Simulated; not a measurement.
Theory: DFT PBE, scalar-relativistic, plane waves, PAW. All cells share a 420 eV cutoff and Γ-centred k meshes spaced at most about 0.3 Å⁻¹ (about 0.25 or finer for metals, 2π included). No spin polarisation in the final relaxations.

All energies are static (0 K, no zero-point motion).

Two relaxed structures of Ti3AlN4:

A. Space group P4/mmm (No. 123), tetragonal, a = 2.974 Å, c = 8.463 Å. Ti on a site of symmetry 4mm is surrounded by 6 N at 2.05–2.18 Å, 8 Ti at 2.94–2.97 Å and 4 Al at 3.03 Å; around Ti on a site of symmetry 4/mmm lie 6 N at 2.10–2.20 Å and 12 Ti at 2.94–2.97 Å; around Al lie 6 N at 2.03–2.10 Å, 4 Al at 2.97 Å and 8 Ti at 3.03 Å; around N on a site of symmetry 4/mmm lie 6 Ti at 2.05–2.10 Å; N on a site of symmetry 4mm has 1 Al at 2.03 Å and 5 Ti at 2.11–2.20 Å; 1 more site not described.

B. Space group I4/mmm (No. 139), tetragonal, a = 4.212 Å, c = 8.441 Å. Ti on a site of symmetry -4m2 has 6 N at 2.11 Å, 8 Ti at 2.98 Å and 4 Al at 2.98 Å; around Ti on a site of symmetry 4/mmm lie 6 N at 2.11–2.23 Å, 4 Al at 2.98 Å and 8 Ti at 2.98 Å; Al is surrounded by 6 N at 1.99–2.11 Å and 12 Ti at 2.98 Å; around N on a site of symmetry mmm lie 2 Al at 2.11 Å and 4 Ti at 2.11 Å; N on a site of symmetry 4mm has 1 Al at 1.99 Å and 5 Ti at 2.11–2.23 Å.

Question: Which arrangement of the elements on these sites is preferred, and by what margin?

Answer: A is lower, by 25 meV/atom. The two share one framework of sites and differ in which element sits where. A has Ti and Al ordered on rock salt sites, space group P4/mmm (No. 123), 9.4 Å³/atom and no gap on its mesh; B has Ti and Al ordered on rock salt sites, space group I4/mmm (No. 139), 9.4 Å³/atom and no gap. Counting N atoms around Al and Ti (those within 1.25 times the shortest such distance or 1.15 times the sum of covalent radii), A and B both have Ti 6, Al 6. Both come from invented guesses.

Cells relaxed within their symmetry can be saddle points.

Time and hardware: of two of the runs behind this (PBE cell relaxation; inputs of 8 atoms), the shorter took 2.8 min of wall time and the longer 4.1 min, on one thread of Intel Xeon at 2.5 GHz (Skylake/Cascade Lake). Launch command: `dft run input.yaml --threads 1 --pin off --max-ram 2560MiB --backend cpu --events-out ev --progress --plain --runs-dir out`. The hosts were shared, and the program was a development build.
